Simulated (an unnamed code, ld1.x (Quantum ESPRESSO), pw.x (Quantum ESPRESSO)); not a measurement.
## Equation-of-state test of one RRKJ potential (Ga (Z = 31))

- Element: Ga (Z = 31)
- Generator: ld1.x (Quantum ESPRESSO) 7.5
- Type: norm-conserving RRKJ (Kleinman–Bylander form)
- Functional: PBE
- Relativity: scalar-relativistic
- Frozen core: [Ar] 3d10
- Valence charge: 3
- Reference configuration: 4s2 4p1
- Partial waves: 4p (bound): rc 1.70 bohr; 4s (bound): rc 2.00 bohr
- Local potential: the s channel
- Core correction: Bessel-smoothed model core, default radius (core density twice the valence density)

Atomic tests: cutoffs needed: 15 Ry and 35 Ry (the cutoffs (Ry, on a coarse ladder) from which the occupation-weighted sum of valence levels, in a spherical-Bessel basis at the reference potential, stays within 10 and 1 mRy of its value at 400 Ry); ghost test: no extra level below or beside the all-electron valence levels (p, s, d, f tested) (spherical-Bessel basis up to 400 Ry, 20 bohr box); largest excitation error: -179 meV (all-electron minus pseudo) for 4s1 4p0, out of 7 test configurations.

Crystal test: bcc Ga in pw.x 7.5, no spin, 14³ k-points, Fermi–Dirac smearing 0.01 Ry, cutoffs 50/200 Ry. The reference is all-electron LAPW (unnamed code) with the same functional, mesh and smearing; V0 and B0 come from Birch–Murnaghan fits to the pressures at five volumes. Errors are pseudo minus all-electron; Δ is the rms difference of the E(V) curves that follow from these fits, minima aligned, over ±6 % about the mean V0. Mesh and smearing are coarse, so the numbers serve the comparison and aren't converged zero-temperature values; the lattice is a test structure that the element need not adopt.

```tsv
V (Å³/atom)	P all-electron (GPa)	P pseudo (GPa)
18.452	2.00	-9.30
18.937	0.61	-9.70
19.423	-0.57	-10.00
19.909	-1.57	-10.21
20.394	-2.44	-10.34
```

All-electron: a0 = 3.373 Å (V0 = 19.18 Å³/atom), B0 = 46.6 GPa.

Pseudopotential: mean pressure error (GPa): -9.51. The pressure does not cross zero within the volumes sampled, so no fit is given. This is a poor potential for the solid.

Q: At the middle volume, how do free energy and pressure move when the wave cutoff is lowered (ecutrho kept at four times it)?

A:

| cutoff (Ry) | shift of F (meV/atom) | shift of P (GPa) |
| --- | --- | --- |
| 22 | +75.2 | -0.98 |
| 30 | +15.2 | -0.61 |
| 40 | +1.1 | +0.04 |

The run at the middle volume (104 k-points, 6 iterations) took about 3.5 s on one core of a shared host (Intel(R) Xeon(R) 6975P-C, 192 threads, 756 GiB, load 66).
